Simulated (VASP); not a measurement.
# BAs: electron localisation function

BAs, F-43m (no. 216), 2 atoms in the cell. R2SCAN, electron localisation function; PAW potentials As, B (PBE set).

## Input

INCAR:
```
SYSTEM = BAs
PREC     = Accurate       ! precision mode
ENCUT    = 750            ! plane-wave cutoff, eV
EDIFF    = 1E-7           ! SCF threshold, eV
ISMEAR   = 0              ! smearing method
SIGMA    = 0.02           ! smearing width, eV
LASPH    = .TRUE.         ! aspherical terms in the spheres
LREAL    = .FALSE.        ! projectors in reciprocal space
ALGO     = Normal         ! electronic algorithm
NELM     = 120            ! most SCF steps
LWAVE    = .FALSE.        ! write WAVECAR
LCHARG   = .FALSE.        ! write CHGCAR
NBANDS   = 11             ! bands
METAGGA  = R2SCAN         ! meta-GGA
LMIXTAU  = .TRUE.       
LELF     = .TRUE.         ! ELF
NPAR     = 1             
```

KPOINTS:
```
Automatic mesh
0
Gamma
  14 14 14
  0 0 0
```

POSCAR:
```
BAs
1.0
    0.0000000000      2.3885000000      2.3885000000
    2.3885000000      0.0000000000      2.3885000000
    2.3885000000      2.3885000000      0.0000000000
As B
1 1
Direct
    0.7500000000      0.7500000000      0.7500000000
    0.0000000000      0.0000000000      0.0000000000
```

Commands:
```
cat potpaw_PBE.64/As/POTCAR potpaw_PBE.64/B/POTCAR > POTCAR
mpirun -np 2 vasp_std > vasp.out
```

## Result

- Largest ELF farther than 0.7 Å from a nucleus: 0.936

ELF midway between the nearest atoms of each pair of elements:

| Atoms | Distance (Å) | ELF |
|---|---|---|
| As-B | 2.069 | 0.935 |

ELF along the shortest bond, outside the cores:

| Distance from the first atom (Å) | ELF |
|---|---|
| 0.62 | 0.840 |
| 0.72 | 0.889 |
| 0.83 | 0.916 |
| 0.93 | 0.931 |
| 1.03 | 0.935 |
| 1.14 | 0.933 |
| 1.24 | 0.926 |
| 1.34 | 0.893 |
| 1.45 | 0.819 |

VASP 6.6.1 took 56 s on 2 cores (Intel Xeon 6975P-C (Granite Rapids)), a shared host.
